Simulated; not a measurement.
Method: DFT PBE, scalar-relativistic, plane waves, PAW. All cells share a 420 eV cutoff and Γ-centred k meshes spaced at most about 0.3 Å⁻¹ (about 0.25 or finer for metals, 2π included). No spin polarisation.

Each guess is relaxed in cell and atoms at zero pressure, on a coarse mesh first where it starts far from rest and then on a converged one. The steps can't lower the symmetry of the start, but it can rise. Energies are static (0 K, no zero-point motion).

Two unrelaxed guesses for Ga₂Ge₃O:

A.

Space group Cmmm (No. 65). a = 5.224 Å, b = 8.669 Å, c = 4.177 Å, α = 90.00°, β = 90.00°, γ = 90.00°
| atom | site | symmetry | x | y | z |
| --- | --- | --- | --- | --- | --- |
| Ga | 4f | ..2/m | 0.2500 | 0.2500 | 0.5000 |
| Ge | 4i | m2m | 0.5000 | 0.3334 | 0.0000 |
| Ge | 2d | mmm | 0.0000 | 0.0000 | 0.5000 |
| O | 2b | mmm | 0.5000 | 0.0000 | 0.0000 |

B.

Space group P4mm (No. 99). a = 3.488 Å, b = 3.488 Å, c = 8.504 Å, α = 90.00°, β = 90.00°, γ = 90.00°
| atom | site | symmetry | x | y | z |
| --- | --- | --- | --- | --- | --- |
| Ga | 1a | 4mm | 0.0000 | 0.0000 | 0.0095 |
| Ga | 1b | 4mm | 0.5000 | 0.5000 | 0.4938 |
| Ge | 1a | 4mm | 0.0000 | 0.0000 | 0.6710 |
| Ge | 1a | 4mm | 0.0000 | 0.0000 | 0.3258 |
| Ge | 1b | 4mm | 0.5000 | 0.5000 | 0.8342 |
| O | 1b | 4mm | 0.5000 | 0.5000 | 0.1658 |

Problem. Which guess leads to the lower structure, and by how much?

Solution. B ends lower, by 146 meV/atom. A: Cmmm at 15.8 Å³/atom → Cmmm at 20.8 Å³/atom; B: P4mm at 17.2 Å³/atom → P4mm at 18.5 Å³/atom. Counting Ga or Ge atoms around O (for each partner element, those within 1.25 times its shortest distance or 1.15 times the sum of covalent radii, where it is the nearest in units of that sum or under 1.3), the end of A and the end of B both have O 2. The end of B holds Ge–Ge nets (shortest 2.60 Å); in the end of A the shortest Ge–Ge distance is 3.08 Å. End of A. Conventional cell: a = 5.941 Å, b = 8.872 Å, c = 4.740 Å. Ga is surrounded by 6 Ge at 2.67–2.83 Å and 2 Ga at 2.97 Å; around Ge on a site of symmetry m2m lie 1 O at 1.81 Å and 4 Ga at 2.83 Å; O has 2 Ge at 1.81 Å; 1 more site not described. End of B. Conventional cell: a = 3.756 Å, c = 7.869 Å. Around Ga on its first site lie 2 Ge at 2.63–2.64 Å and 4 O at 2.66 Å; Ge on its first site is surrounded by 5 Ge at 2.60–2.72 Å and 1 Ga at 2.64 Å; O is surrounded by 1 Ge at 1.94 Å, 1 Ga at 2.09 Å and 4 Ga at 2.66 Å; 3 more sites not described.

Ends held by symmetry can be saddle points.
